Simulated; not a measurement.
The elements of this relaxed trial crystal are hidden behind letters.

```
lattice vectors (Å)
   4.0362    0.0000    0.0000
  -2.0181    3.4954    0.0000
   0.0000    0.0000   11.2610
fractional positions
X 0.0000 0.0000 0.0000
X 0.6667 0.3333 0.7183
X 0.3333 0.6667 0.2817
Z 0.3333 0.6667 0.8620
Z 0.6667 0.3333 0.1380
Z 0.0000 0.0000 0.3935
Z 0.0000 0.0000 0.6065
```

Computed with an electronic-structure code, DFT PBE, scalar-relativistic, plane waves, PAW. Settings of the last relaxation (7-atom cell): 420 eV, 12×12×4 k points, Gaussian smearing of 0.02 eV, no spin polarisation.

```
Space group                                : P-3m1 (No. 164)
Conventional cell                          : a = 4.036 Å, c = 11.261 Å
Volume per atom                            : 22.70 Å³
Density                                    : 4.06 g/cm³
Energy over the elements                   : −1.002 eV/atom
Gap on the 12×12×4 mesh of the 7-atom cell : 0.72 eV
```

Energies are uncorrected and count from the elements' standard states at the same level.

Question: X is an s-block element of period 3 and Z is a p-block element of period 4. Which elements are they?

Answer: X = Mg, Z = Se, so the formula is Mg3Se4. Density times volume gives a mean mass of 4.06 × 22.70/1.6605 = 55.5 u per atom, and this set has 55.5 u. Mg on a site of symmetry -3m is surrounded by 6 Se at 2.80 Å; Mg on a site of symmetry 3m has 3 Se at 2.65 Å and 3 Se at 2.84 Å; around Se on its first site lie 6 Mg at 2.80–2.84 Å; 1 more site not described. Other sets within the hints have nearly the same mass, so mass alone doesn't settle it; this one was computed.

Kohn–Sham gaps at this level usually fall short of measured ones. A later test with randomly moved atoms came back to the same energy, though modes that don't fit the test's cell weren't probed.

Of two of the runs behind this (PBE cell relaxation; inputs of 7 atoms), the shorter took 22 s of wall time and the longer 2.2 min, on one thread of Arm Neoverse V2. Launch command: `dft run input.yaml --threads 1 --pin off --max-ram 2560MiB --backend cpu --events-out ev --progress --plain --runs-dir out`. The hosts were shared, and the program was a development build.
